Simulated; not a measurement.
The elements of this relaxed trial crystal are hidden behind letters.

```
lattice vectors (Å)
   4.3023    0.0000    0.0000
   0.0005    4.3364    0.0000
   2.1040    2.1250    7.5397
fractional positions
X 0.4827 0.2005 0.8116
X 0.0174 0.6701 0.8132
X 0.7493 0.8379 0.3137
Z 0.8844 0.0731 0.9918
Z 0.6165 0.7980 0.6323
Q 0.2497 0.4204 0.3123
```

These are results of DFT PBE, scalar-relativistic, plane waves, PAW, not measurements. Cutoff 420 eV, Γ-centred 8×8×4 mesh (6-atom cell), Gaussian smearing of 0.10 eV, no spin polarisation.

```
Space group                              : P1 (No. 1)
Conventional cell                        : a = 4.302 Å, b = 4.336 Å, c = 8.111 Å, α = 74.8°, β = 75.0°, γ = 90.0°
Volume per atom                          : 23.44 Å³
Density                                  : 3.12 g/cm³
Energy over the elements                 : +0.03 eV/atom
Gap on the 8×8×4 mesh of the 6-atom cell : 0 eV (the bands overlap slightly)
```

Energies are uncorrected and count from the elements' standard states at the same level.

**Question.** X is a p-block element of period 3, Z is a p-block element of period 3 and Q is a p-block element of period 5. Which elements are they?

**Answer.** X = Al, Z = Si, Q = I, so the formula is Al3Si2I. Density times volume gives a mean mass of 3.12 × 23.44/1.6605 = 44.0 u per atom, and this set has 44.0 u. Al on its first site is surrounded by 4 Si at 2.51–2.60 Å, 1 Al at 2.86 Å, 2 Al at 3.05–3.08 Å and 1 Al at 3.25 Å; around Si on its first site lie 5 Al at 2.45–2.59 Å; I is surrounded by 2 Al at 2.81 Å; 3 more sites not described. Other sets within the hints have nearly the same mass, so mass alone doesn't settle it; this one was computed.

These runs have no spin–orbit coupling, which can matter for I. The zero gap may come from the functional, which often closes small gaps, or the cell may be a true semimetal.

Cost: 3 of the runs behind this (inputs of 6 atoms; 1 unconverged or failed) lasted 50 s to 2.9 min of wall time each, on one thread of Arm Neoverse V2. Launch command: `dft run input.yaml --threads 1 --pin off --max-ram 2560MiB --backend cpu --events-out ev --progress --plain --runs-dir out`. The hosts were shared with other jobs. The program was a development build.
